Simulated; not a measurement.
# Two states of Nb$_{2}$CrS$_{4}$

```yaml
crystal:
  lattice:
    - [0.01093, 3.31943, -0.01711]
    - [3.80165, -1.67426, 5.23494]
    - [2.87851, 0.03656, -5.20151]
  atoms:
    - { symbol: S, position: [0.69640, 0.31735, 0.01918] }
    - { symbol: S, position: [0.39903, 0.72799, 0.01601] }
    - { symbol: Cr, position: [0.95597, 0.97202, 0.00283] }
    - { symbol: S, position: [0.89707, 0.78380, 0.56477] }
    - { symbol: S, position: [0.06777, 0.20170, 0.46063] }
    - { symbol: Nb, position: [0.26170, 0.48991, 0.28846] }
    - { symbol: Nb, position: [0.68058, 0.45416, 0.69115] }
```

Level: r2SCAN; 500 eV; 6×3×4 (shifted by 0.5, 0, 0 steps) mesh; fermi-dirac occupations (width 0.0304 eV); the program, fixed geometry.

State A: no moments (no spin polarisation). State B: Cr3 up (collinear spin).

**Question.** Which state is lower, and how do they differ?

**Answer.** State B is lower by 184.6 meV an atom at zero smearing; in free energy at this smearing B lies -183.9 meV an atom from A.

```
state  free energy (meV/atom)  largest moment in a small sphere (μB)  net moment (μB/cell)  gap on mesh (eV)  pressure (GPa)  largest force (eV/Å)
    A                   183.9                                   0.00                  0.00             metal             8.6                  5.60
    B                     0.0                                   2.81                  3.29             metal            14.3                  5.72
```

Origin: a cell with some sites substituted, so it need not be a known compound. Caveats: semilocal functionals often miss the gap of such magnets; the k mesh is coarse if the cell is a metal; atoms or cell far from equilibrium.

Cost: of two timed runs behind this (inputs of 7 atoms), the shorter took 2.2 min of wall time and the longer 3.5 min, on one thread (processor not recorded). The program was a development build.
